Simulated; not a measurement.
The calculation used DFT PBE, scalar-relativistic, plane waves, PAW. Settings: cutoff 420 eV, Γ-centred meshes spaced at most about 0.3 Å⁻¹, and about 0.25 Å⁻¹ or finer for metals (2π included), Gaussian smearing. No spin polarisation.

All energies are static (0 K, no zero-point motion).

Compare these two cells of Li3GeN, each relaxed at this level.

A.

```cif
data_structure
_symmetry_space_group_name_H-M 'Cm'
_symmetry_Int_Tables_number 8
_cell_length_a 9.3038
_cell_length_b 3.2034
_cell_length_c 4.8475
_cell_angle_alpha 90.000
_cell_angle_beta 107.171
_cell_angle_gamma 90.000
_cell_volume 138.03
loop_
_atom_site_label
_atom_site_type_symbol
_atom_site_symmetry_multiplicity
_atom_site_Wyckoff_symbol
_atom_site_fract_x
_atom_site_fract_y
_atom_site_fract_z
_atom_site_occupancy
Li1 Li 2 a 0.58892 0.50000 0.17170 1
Li2 Li 2 a 0.78635 0.50000 0.92506 1
Li3 Li 2 a 0.55903 0.00000 0.67249 1
Ge1 Ge 2 a 0.82779 0.00000 0.41487 1
N1 N 2 a 0.68636 0.00000 0.05398 1
```

B.

```cif
data_structure
_symmetry_space_group_name_H-M 'R3m:H'
_symmetry_Int_Tables_number 160
_cell_length_a 6.4720
_cell_length_b 6.4720
_cell_length_c 5.3804
_cell_angle_alpha 90.000
_cell_angle_beta 90.000
_cell_angle_gamma 120.000
_cell_volume 195.18
loop_
_atom_site_label
_atom_site_type_symbol
_atom_site_symmetry_multiplicity
_atom_site_Wyckoff_symbol
_atom_site_fract_x
_atom_site_fract_y
_atom_site_fract_z
_atom_site_occupancy
Li1 Li 9 b 0.19321 0.80679 0.73294 1
Ge1 Ge 3 a 0.00000 0.00000 0.47429 1
N1 N 3 a 0.00000 0.00000 0.82266 1
```

Task: Which would you expect to be lower, and how large is the difference?

Result: A is lower, by 111 meV/atom. A has space group Cm (No. 8), 13.8 Å³/atom and no gap on its mesh; B has space group R3m (No. 160), 13.0 Å³/atom and no gap. Counting Ge or Li atoms around N (for each partner element, those within 1.25 times its shortest distance or 1.15 times the sum of covalent radii, where it is the nearest in units of that sum or under 1.3), A has N 6 and B has N 7. The lower one is the more open, so pressure narrows the difference. Both come from invented guesses. The lowest form computed isn't among them: it has space group R3m (No. 160), 12.7 Å³/atom and lies 5 meV/atom below the best shown.

Cells relaxed within their symmetry can be saddle points. Some candidate types were left out of the draw beforehand, so a known form may be missing.
